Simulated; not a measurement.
Theory: DFT PBE, scalar-relativistic, plane waves, PAW. All cells share a 420 eV cutoff and Γ-centred k meshes spaced at most about 0.3 Å⁻¹ (about 0.25 or finer for metals, 2π included). No spin polarisation.

All energies are static (0 K, no zero-point motion).

Two relaxed structures of Sb2Te3O2:

A.

```
CELL_PARAMETERS angstrom
4.02053 0.00000 0.00000
-2.01027 3.48189 0.00000
0.00000 0.00000 11.71692
ATOMIC_POSITIONS crystal
Sb 0.33333 0.66667 0.00701
Sb 0.66667 0.33333 0.24797
Te 0.00000 0.00000 0.43273
Te 0.00000 0.00000 0.81348
Te 0.33333 0.66667 0.62608
O 0.33333 0.66667 0.18680
O 0.66667 0.33333 0.06093
```

B.

```
CELL_PARAMETERS angstrom
3.81843 0.00000 0.00000
0.00000 3.81843 0.00000
0.00000 0.00000 11.39922
ATOMIC_POSITIONS crystal
Sb 0.50000 0.00000 0.88955
Sb 0.00000 0.50000 0.11045
Te 0.50000 0.00000 0.28260
Te 0.00000 0.00000 0.50000
Te 0.00000 0.50000 0.71740
O 0.00000 0.00000 0.00000
O 0.50000 0.50000 0.00000
```

Question: Which form is favoured at zero pressure, and by what margin per atom?

Answer: B is lower, by 68 meV/atom. A has space group P3m1 (No. 156), 23.4 Å³/atom and no gap on its mesh; B has space group P-4m2 (No. 115), 23.7 Å³/atom and no gap. Counting Sb or Te atoms around O (for each partner element, those within 1.25 times its shortest distance or 1.15 times the sum of covalent radii, where it is the nearest in units of that sum or under 1.3; a plus sign parts groups by distance over the sum of covalent radii; a slash parts the counts of unlike sites), A has O 1+3/4 and B has O 4. In A, Sb on its first site has 1 O at 2.11 Å, 3 O at 2.41 Å and 3 Te at 3.24 Å; Te on its first site has 3 Sb at 3.17 Å and 3 Te at 3.24 Å; O on its first site has 1 Sb at 2.11 Å, 3 Sb at 2.43 Å and 3 O at 2.75 Å; 4 more sites not described. In B, Sb has 4 O at 2.29 Å and 4 Te at 3.34 Å; Te on a site of symmetry 2mm is surrounded by 2 Te at 3.13 Å, 4 Sb at 3.34 Å, 4 O at 3.74 Å and 4 Te at 3.82 Å; O on its first site is surrounded by 4 Sb at 2.29 Å, 4 O at 2.70 Å and 4 Te at 3.74 Å; 2 more sites not described. Both come from invented guesses. The lowest form computed isn't among them: it has space group Cm (No. 8), 33.5 Å³/atom and lies 62 meV/atom below the best shown.

Spin–orbit coupling, which can matter for Sb and Te, is left out. The zero gap of P3m1, P-4m2 may come from the functional, which often closes small gaps. Cells relaxed within their symmetry can be saddle points. Some types were kept out of the candidates beforehand, so the set may lack a known form.
